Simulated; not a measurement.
## Structures of P₂O: which is lowest?

Plane-wave DFT with scalar-relativistic PAW potentials, cutoff 420 eV, Γ-centred meshes chosen by cell and gap, Gaussian smearing with energies taken to zero width. Every cell was relaxed (cell and atoms) in a run of its own, within the symmetry of its start. Functional: PBE.

Relaxed structures (starts from databases or built by putting these elements on another compound's sites):
A. I4/mmm, 3 atoms in the computed cell, a = 3.476 Å, c = 7.002 Å; sites (symmetry × multiplicity) P 4mm × 4, O 4/mmm × 2; start: built
B. Cm, 3 atoms in the computed cell, a = 7.672 Å, b = 3.504 Å, c = 3.811 Å, β = 116.0°; sites (symmetry × multiplicity) P m × 2 + m × 2, O m × 2; start: built

**Question.** Rank them by energy. Could pressure change the order?

**Answer.**
| structure | group | E − E(lowest) (meV/atom) | V (Å³/atom) | gap on mesh (eV) |
| --- | --- | --- | --- | --- |
| B | Cm | 0.0 | 15.35 | 0.00 |
| A | I4/mmm | 28.5 | 14.10 | 0.00 |

B is lowest, 28 meV/atom under A. A is denser by 1.25 Å³/atom, so pressure favours it: ΔE/ΔV, with ΔE in eV and 1 eV/Å³ = 160.2 GPa, gives about 3.6 GPa for equal enthalpy if both cells were rigid, a rough figure since the two compress differently. Other structures may lie lower than all of these, and vibrations aren't counted.

Spin polarisation was left out, and a magnetic state may lie lower.

Cost: 3 timed runs behind this (PBE cell relaxation; inputs of 3 to 6 atoms) took 35 s to 5 min of wall time each, on one thread of Intel Xeon 6975P-C (Granite Rapids) or Intel Xeon Platinum 8581C (Emerald Rapids). Launch command: `dft run input.yaml --threads 1 --pin off --max-ram 2560MiB --backend cpu --events-out ev --progress --plain --runs-dir out`. The hosts were shared with other jobs. The program was a development build.
